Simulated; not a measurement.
Theory: DFT PBE, scalar-relativistic, plane waves, PAW. Settings: cutoff 420 eV, Γ-centred meshes spaced at most about 0.3 Å⁻¹, and about 0.25 Å⁻¹ or finer for metals (2π included), Gaussian smearing. Collinear spin in cells that started with moments and kept them past the coarse steps, no spin elsewhere.

Temperature and zero-point effects are left out. All come from trial cells, and lower structures may exist.

Task: These unrelaxed guesses for Te₃Mo₂S are each relaxed within their symmetry. Order them by the energy at which they end, lowest first.
A.

```xyz
6
Lattice="4.7567 0.0000 0.0000 -2.3783 4.1194 0.0000 0.0000 0.0000 9.7004" Properties=species:S:1:pos:R:3 pbc="T T T"
Te    2.3783    1.3731    0.0000
Te    2.3783    1.3731    6.7539
Te    2.3783    1.3731    2.9465
Mo    0.0000    0.0000    2.6477
Mo    0.0000    0.0000    7.0528
S     0.0000    2.7463    4.8502
```

B.

```xyz
6
Lattice="4.3270 0.0000 0.0000 0.0000 4.3270 0.0000 0.0000 0.0000 10.3580" Properties=species:S:1:pos:R:3 pbc="T T T"
Te    2.1635    2.1635    7.6569
Te    2.1635    2.1635    2.7011
Te    2.1635    2.1635    5.1790
Mo    0.0000    0.0000    0.0000
Mo    0.0000    0.0000    5.1790
S     2.1635    2.1635    0.0000
```

C.

```xyz
6
Lattice="5.7280 0.0000 0.0000 -2.8640 4.9606 0.0000 0.0000 0.0000 6.3682" Properties=species:S:1:pos:R:3 pbc="T T T"
Te    0.0000    3.3070    3.1841
Te    2.8640    1.6535    3.1841
Te    0.0000    0.0000    0.0000
Mo    0.0000    3.3070    0.0000
Mo    2.8640    1.6535    0.0000
S     0.0000    0.0000    3.1841
```

Result: A (ends in P-6m2, 0 meV/atom), C (ends in P6/mmm, 0.47 eV/atom), B (ends in P4/mmm, 0.85 eV/atom). Even the lowest end lies +0.10 eV/atom against the elements.

These runs have no spin–orbit coupling, which can matter for Te. The magnetic state reached may not be the lowest. Cells relaxed within their symmetry can be saddle points. Some candidate types were left out of the draw beforehand, so a known form may be missing.

Timing: 3 of the runs behind this (PBE cell relaxation; inputs of 6 atoms) took 2.8 to 8.3 min of wall time each, on one thread of Intel Xeon Platinum 8259CL (Skylake/Cascade Lake). Launch command: `dft run input.yaml --threads 1 --pin off --max-ram 2560MiB --backend cpu --events-out ev --progress --plain --runs-dir out`. The hosts were shared with other jobs. The program was a development build.
